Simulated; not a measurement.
**Kick test of a cell of GaBO3**

The structure comes from a generated guess, relaxed at this level; another structure or a mixture of phases may lie lower.

Computed with DFT PBE, scalar-relativistic, plane waves, PAW. Plane waves to 420 eV, a k mesh through Γ of 6×6×6 on the computed 10-atom cell and Gaussian smearing (0.02 eV); no spin polarisation.

The cell below (10 atoms, space group Cc (No. 9)) is relaxed within its symmetry.

```cif
data_structure
_symmetry_space_group_name_H-M 'P 1'
_symmetry_Int_Tables_number 1
_cell_length_a 5.1948
_cell_length_b 5.1948
_cell_length_c 5.0497
_cell_angle_alpha 104.641
_cell_angle_beta 104.641
_cell_angle_gamma 118.154
_cell_volume 104.61
loop_
_atom_site_label
_atom_site_type_symbol
_atom_site_fract_x
_atom_site_fract_y
_atom_site_fract_z
_atom_site_occupancy
Ga1 Ga 0.57370 0.81245 0.04940 1
Ga2 Ga 0.81245 0.57370 0.54940 1
B1 B 0.18080 0.11196 0.99538 1
B2 B 0.11196 0.18080 0.49538 1
O1 O 0.82584 0.92733 0.83878 1
O2 O 0.23540 0.85470 0.90952 1
O3 O 0.85470 0.23540 0.40952 1
O4 O 0.31255 0.33194 0.83192 1
O5 O 0.92733 0.82584 0.33878 1
O6 O 0.33194 0.31255 0.33192 1
```

For the test it was strained at random (σ = 1.5 % a component), the atoms were moved at random (σ = 0.05 Å), and all was relaxed again on a coarse 4×4×4 mesh (in the run’s order of axes) with 0.10 eV smearing, with no symmetry imposed.

Question: Is the structure stable against such a distortion?

Answer: It returns, within 1 meV/atom of the unmoved cell on that mesh and with the same symmetry when read at 0.1 Å (P1 at 0.01 Å, so small strains and shifts remain). No instability shows in this cell; modes of other wave vectors, which need another repeat, aren't tested.

Wall time of the runs with 10 atoms in the input, where recorded: PBE single point, 13 s; PBE cell relaxation (2 runs), 2.7 to 2.8 min each. They ran on one thread of AMD EPYC 7R43 (Zen 3). Launch command: `dft run input.yaml --threads 1 --pin off --max-ram 2560MiB --backend cpu --events-out ev --progress --plain --runs-dir out`. This isn't a like-for-like benchmark. The hosts were shared, and the program was a development build.
